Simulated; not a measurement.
# Polymorphs of TeWS4

Computed with DFT PBE, scalar-relativistic, plane waves, PAW. All cells share a 420 eV cutoff and Γ-centred k meshes spaced at most about 0.3 Å⁻¹ (about 0.25 or finer for metals, 2π included). Spin is collinear in cells that carry moments; the others ran without spin or lost their moments.

The zero of energy is the elements' standard structures at the same level; no fitted shifts are applied.

All energies are static (0 K, no zero-point motion). Larger cells and other orderings weren't all tried, so the list isn't exhaustive. No dispersion correction is applied, so the spacing and binding between layers, chains or molecules are poorly described (P-6m2, P4/mmm at 21.9 Å³/atom, P4/mmm at 36.8 Å³/atom), and this can change margins and order among such cells. These runs have no spin–orbit coupling, which can matter for Te and W. The reference forms of S and Te are held partly by dispersion forces, which this level lacks. Another magnetic order may lie lower.

Invented guesses were relaxed alike, and ends that match in structure, energy and magnetic state were merged. ΔE counts from the first row. Coordination counts S atoms around Te and W (those within 1.25 times the shortest such distance or 1.15 times the sum of covalent radii, 1.27 where that leaves under three; the shortest distance is added where it exceeds 1.18 times the sum of covalent radii). The ends were matched against large subsets of the Crystallography Open Database and the Materials Project, so a missing match doesn't prove that a structure is unreported.

```
#          reached from  type and space group  atoms  Å³/atom            coordination  ΔE (meV/atom)  gap on mesh (eV)                                            moments  in databases
1     CrWO4 type (Cmmm)         Cmmm (No. 65)      6     22.9               Te 6, W 6              0              0.00                                               none      no match
2  LaAlCo4 type (P-6m2)       P-6m2 (No. 187)      6     24.9   Te 15 from 4.1 Å, W 6            226              0.00                                               none      no match
3  CeNdC4 type (P4/mmm)      P4/mmm (No. 123)      6     21.9               Te 8, W 8            247              0.00                                               none      no match
4           random cell      P4/mmm (No. 123)      6     31.1    Te 8 from 3.6 Å, W 4            408              0.00                                               none      no match
5   PdRhPb4 type (I422)         I422 (No. 97)      6     18.2               Te 8, W 8            497              0.00                                               none      no match
6  YbInCu4 type (F-43m)       F-43m (No. 216)      6     17.2  Te 12 from 3.1 Å, W 12           1365              0.00                                   parallel, 0.9 μB      no match
7  AlTlF4 type (P4/mmm)      P4/mmm (No. 123)      6     36.8    Te 4, W 8 from 3.5 Å           1641              0.00  parallel, 4.0 μB, with smaller opposite ones on S      no match
```

The lowest: Space group Cmmm (No. 65), orthorhombic, a = 8.413 Å, b = 8.483 Å, c = 3.852 Å. Te has 6 S at 2.66–2.76 Å; around W lie 6 S at 2.37–2.43 Å; S on a site of symmetry m2m is surrounded by 2 W at 2.43 Å, 1 Te at 2.76 Å and 1 S at 2.96 Å; S on a site of symmetry 2mm has 1 W at 2.37 Å and 2 Te at 2.66 Å. Its energy over the elements is +0.01 eV/atom. The formation energy is too near zero to say whether this cell lies below the elements. An observed structure of this formula, if there is one, may be missing.

```cif
data_structure
_symmetry_space_group_name_H-M 'P 1'
_symmetry_Int_Tables_number 1
_cell_length_a 5.9738
_cell_length_b 5.9738
_cell_length_c 3.8523
_cell_angle_alpha 90.000
_cell_angle_beta 90.000
_cell_angle_gamma 90.478
_cell_volume 137.47
loop_
_atom_site_label
_atom_site_type_symbol
_atom_site_fract_x
_atom_site_fract_y
_atom_site_fract_z
_atom_site_occupancy
Te1 Te 0.50000 0.50000 0.50000 1
W1 W 0.00000 0.00000 0.00000 1
S1 S 0.17439 0.82561 0.50000 1
S2 S 0.82561 0.17439 0.50000 1
S3 S 0.28217 0.28217 0.00000 1
S4 S 0.71783 0.71783 0.00000 1
```

The second: Space group P-6m2 (No. 187), hexagonal, a = 7.722 Å, c = 2.898 Å. Around Te lie 2 Te at 2.90 Å; W has 6 S at 2.37 Å and 2 W at 2.90 Å; around S on a site of symmetry -6m2 lie 8 S at 2.90–2.96 Å; S on a site of symmetry mm2 has 2 W at 2.37 Å and 4 S at 2.90–2.96 Å. Counting S atoms around Te and W, the first has Te 6, W 6 and the second has Te 15 from 4.1 Å, W 6. The second holds Te–Te chains (shortest 2.90 Å); in the first the shortest Te–Te distance is 3.85 Å. Cells relaxed within their symmetry can be saddle points. Some types were kept out of the candidates beforehand, so the set may lack a known form.
